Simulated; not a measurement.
# Two states of Bi2ClO4

```
Bi O Cl
1.0
     3.77797   -0.14127    0.06019
    -0.14127    4.10617   -0.01968
     0.13854   -0.04531    9.37184
Bi O Cl
2 4 1
Direct
  0.47292 0.51901 0.71928
  0.52071 0.47638 0.29039
  0.49686 0.98095 0.82794
  0.02607 0.47680 0.80149
  0.47101 0.93685 0.14305
  0.98594 0.51631 0.16124
  0.02306 0.01593 0.49717
```

The numbers come from plane-wave PAW DFT: PBE, 420 eV, 5×5×2 (shifted by 0.5, 0.5, 0.5 steps) k points, gaussian occupations (width 0.0277 eV). Nothing was relaxed.

State A: O3 up, O4 up, O5 up, O6 up (collinear spin). State B: no moments (collinear spin).

Question: Which state is lower, and how do they differ?

Answer: State A is lower by 67.6 meV an atom at zero smearing.

```json
{"state": "A", "free energy (meV/atom)": "0.0", "largest moment in a small sphere (μB)": "0.99", "net moment (μB/cell)": "3.00", "gap on mesh (eV)": "metal", "pressure (GPa)": "1.6", "largest force (eV/Å)": "6.73"}
{"state": "B", "free energy (meV/atom)": "67.4", "largest moment in a small sphere (μB)": "0.00", "net moment (μB/cell)": "0.00", "gap on mesh (eV)": "metal", "pressure (GPa)": "-0.3", "largest force (eV/Å)": "6.72"}
```

Origin: a cell with a point defect, so it need not be a known compound. Caveats: the k mesh is coarse if the cell is a metal; atoms or cell far from equilibrium; the input typed no starting moments; an odd electron count with no moments left, so an order that this cell can't hold may lie lower.

Of two timed runs behind this (inputs of 7 atoms), the shorter took 26 s of wall time and the longer 51 s, on one thread (processor not recorded). The program was a development build.
